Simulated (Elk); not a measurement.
Eigenvalues along a path: a virtual crystal with nuclear charges 47.45

```
cell (Å)
  -1.7438 1.7438 1.7438
  1.7438 -1.7438 1.7438
  1.7438 1.7438 -1.7438
atom  nuclear charge  fractional position
  1  47.45  0.0000 0.0000 0.0000
```

This is a prototype cell at a chosen volume, and whether it is the ground state is a separate question.

All numbers are PBE results (scalar-relativistic) from Elk 11.2.3 (with local patches), with a Γ-centred 15×15×15 k mesh, Fermi–Dirac smearing of 0.082 eV, R·Kmax = 7.5, lmax = 8, sphere radii Z=47.45 2.60 bohr, no spin polarisation. Methods: all-electron APW+lo with Dirac cores.

Fractional nuclear charges stand for the mean of neighbouring elements (virtual-crystal approximation).

Elk's basis wasn't converged run by run.

Path points, in fractions of the reciprocal vectors: Γ (0.000, 0.000, 0.000), H (0.500, -0.500, 0.500), N (0.000, 0.000, 0.500), P (0.250, 0.250, 0.250). The distance column jumps between branches of the path. Levels in eV from the Fermi level; bands 4 to 12, counted from the lowest band of the run. The gap is zero.

```
# k(1/Å) point b4 b5 b6 b7 b8 b9 b10 b11 b12
0.000 Γ -7.59 -6.40 -6.40 -6.40 -5.58 -5.58 16.83 16.83 16.83
0.180 - -7.45 -6.40 -6.40 -6.37 -5.62 -5.56 16.01 16.59 16.59
0.360 - -7.07 -6.37 -6.37 -6.29 -5.73 -5.51 14.65 15.19 15.19
0.540 - -6.56 -6.31 -6.31 -6.15 -5.90 -5.30 13.33 13.33 13.41
0.721 - -6.27 -6.21 -6.21 -6.12 -5.98 -4.62 11.49 11.49 11.87
0.901 - -6.37 -6.30 -6.06 -6.06 -5.79 -3.44 9.76 9.76 10.68
1.081 - -6.61 -6.48 -5.86 -5.86 -5.59 -1.91 8.21 8.21 9.87
1.261 - -6.84 -6.72 -5.62 -5.62 -5.41 -0.13 6.89 6.89 9.37
1.441 - -7.02 -6.95 -5.38 -5.38 -5.26 1.82 5.86 5.86 9.06
1.621 - -7.13 -7.11 -5.20 -5.20 -5.17 3.80 5.20 5.20 8.74
1.802 H -7.17 -7.17 -5.15 -5.15 -5.15 4.97 4.97 4.97 8.26
1.984 - -7.13 -7.11 -5.24 -5.21 -5.14 4.33 4.48 5.20 8.96
2.166 - -7.01 -6.95 -5.53 -5.39 -5.11 3.31 3.42 5.86 9.60
2.348 - -6.88 -6.68 -5.90 -5.63 -5.08 2.22 2.47 6.85 9.94
2.530 - -6.83 -6.35 -6.28 -5.78 -5.05 1.08 1.88 8.07 10.31
2.712 - -6.95 -6.59 -5.97 -5.75 -5.02 0.10 1.51 9.40 10.77
2.894 - -7.10 -6.79 -5.67 -5.66 -5.00 -0.58 1.31 10.65 11.23
3.076 N -7.16 -6.86 -5.63 -5.53 -5.00 -0.84 1.25 11.27 11.45
3.257 - -7.12 -6.83 -5.64 -5.54 -5.08 -1.99 2.65 11.52 11.62
3.439 - -7.03 -6.77 -5.67 -5.55 -5.29 -3.55 4.95 12.14 12.24
3.621 - -6.90 -6.68 -5.70 -5.59 -5.56 -4.88 7.52 12.98 13.36
3.803 - -6.85 -6.59 -5.91 -5.89 -5.67 -5.57 10.28 14.09 14.77
3.985 - -7.09 -6.49 -6.32 -6.17 -5.65 -5.57 13.12 15.40 16.36
4.167 - -7.45 -6.43 -6.39 -6.34 -5.60 -5.58 15.73 16.54 16.73
4.349 Γ -7.59 -6.40 -6.40 -6.40 -5.58 -5.58 16.83 16.83 16.83
4.533 - -7.45 -6.42 -6.42 -6.33 -5.59 -5.59 16.01 16.01 16.97
4.717 - -7.07 -6.47 -6.47 -6.08 -5.61 -5.61 14.09 14.09 14.68
4.900 - -6.63 -6.53 -6.53 -5.62 -5.62 -5.49 12.05 12.09 12.09
5.084 - -6.62 -6.62 -6.31 -5.61 -5.61 -4.47 9.61 10.21 10.21
5.267 - -6.68 -6.68 -6.12 -5.60 -5.60 -3.09 7.49 8.50 8.50
5.451 - -6.69 -6.69 -6.05 -5.56 -5.56 -1.41 5.75 6.98 6.98
5.634 - -6.64 -6.64 -6.13 -5.54 -5.54 0.50 4.45 5.64 5.64
5.818 - -6.54 -6.54 -6.35 -5.53 -5.53 2.52 3.67 4.51 4.51
5.910 P -6.47 -6.47 -6.47 -5.53 -5.53 2.99 4.03 4.03 4.03
6.001 - -6.60 -6.41 -6.41 -5.53 -5.53 2.87 3.62 3.62 5.11
6.185 - -6.81 -6.29 -6.29 -5.52 -5.52 2.63 2.99 2.99 7.59
6.369 - -6.88 -6.25 -6.25 -5.51 -5.51 2.55 2.68 2.68 10.25
6.552 - -6.78 -6.34 -6.34 -5.46 -5.46 2.63 2.67 2.67 12.92
6.736 - -6.54 -6.54 -6.49 -5.38 -5.38 2.86 2.96 2.96 14.57
6.919 - -6.76 -6.76 -6.07 -5.29 -5.29 3.24 3.47 3.47 13.17
7.103 - -6.97 -6.97 -5.62 -5.21 -5.21 3.81 4.11 4.11 10.97
7.286 - -7.11 -7.11 -5.28 -5.16 -5.16 4.52 4.70 4.70 9.11
7.470 H -7.17 -7.17 -5.15 -5.15 -5.15 4.97 4.97 4.97 8.26
9.030 P -6.47 -6.47 -6.47 -5.53 -5.53 2.99 4.03 4.03 4.03
9.120 - -6.58 -6.49 -6.35 -5.53 -5.53 2.78 3.29 4.33 4.81
9.300 - -6.72 -6.62 -6.04 -5.54 -5.52 1.91 2.12 5.68 6.45
9.480 - -6.83 -6.80 -5.67 -5.57 -5.52 0.72 1.65 7.42 8.16
9.661 - -7.02 -6.84 -5.61 -5.52 -5.30 -0.22 1.38 9.33 9.85
9.841 - -7.14 -6.85 -5.63 -5.53 -5.04 -0.77 1.26 10.97 11.21
9.931 N -7.16 -6.86 -5.63 -5.53 -5.00 -0.84 1.25 11.27 11.45
```

Run time: the Elk run behind this took 15 s (wall time) on one thread of Arm Neoverse V1. Launch command: `OMP_NUM_THREADS=1 elk`. The host was shared, so the time is rough.
